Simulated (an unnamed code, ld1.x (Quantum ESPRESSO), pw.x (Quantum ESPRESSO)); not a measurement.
From atom to crystal: TM potential for sulfur (S)

* Element: S
* Generator: ld1.x (Quantum ESPRESSO) 7.5
* Type: norm-conserving Troullier–Martins (Kleinman–Bylander form)
* Functional: PBE
* Relativity: scalar-relativistic
* Frozen core: [Ne]
* Valence charge: 6
* Reference configuration: 3s2 3p4
* Partial waves: 3s (bound): rc 1.45 bohr; 3p (bound): rc 1.75 bohr; 3d channel at 0.05 Ry: rc 1.70 bohr
* Local potential: all-electron potential smoothed inside 1.30 bohr (lloc = -1)
* Core correction: a·sin(br)/r model core inside 1.50 bohr

Crystal test: bcc S in pw.x 7.5, no spin, 15³ k-points, Fermi–Dirac smearing 0.01 Ry, cutoffs 75/300 Ry. The reference is all-electron LAPW (unnamed code) with the same functional, mesh and smearing; V0 and B0 come from Birch–Murnaghan fits to the pressures at five volumes. Errors are pseudo minus all-electron; Δ is the rms difference of the E(V) curves that follow from these fits, minima aligned, over ±6 % about the mean V0. Mesh and smearing are coarse, so the numbers serve the comparison and aren't converged zero-temperature values; the lattice is a test structure that the element need not adopt.

```json
{"V (Å³/atom)": "14.895", "P all-electron (GPa)": "5.71", "P pseudo (GPa)": "5.22"}
{"V (Å³/atom)": "15.287", "P all-electron (GPa)": "3.14", "P pseudo (GPa)": "2.68"}
{"V (Å³/atom)": "15.679", "P all-electron (GPa)": "0.88", "P pseudo (GPa)": "0.46"}
{"V (Å³/atom)": "16.071", "P all-electron (GPa)": "-1.10", "P pseudo (GPa)": "-1.50"}
{"V (Å³/atom)": "16.463", "P all-electron (GPa)": "-2.84", "P pseudo (GPa)": "-3.21"}
```

All-electron: a0 = 3.165 Å (V0 = 15.85 Å³/atom), B0 = 80.8 GPa.

Pseudopotential: mean pressure error (GPa): -0.43; a0 (Å): 3.159; a0 error (%): -0.17; B0 error (%): +0.7; Δ (meV/atom): 1.4.

Question: At the middle volume, how do free energy and pressure move when the wave cutoff is lowered (ecutrho kept at four times it)?

Answer:

| cutoff (Ry) | shift of F (meV/atom) | shift of P (GPa) |
| --- | --- | --- |
| 34 | +125.6 | -0.82 |
| 45 | +58.8 | -1.85 |
| 60 | +4.7 | -0.47 |

The run at the middle volume (120 k-points, 7 iterations) took about 10 s on one core of a shared host (Intel(R) Xeon(R) Gold 6455B, 64 threads, 503 GiB, load 20).
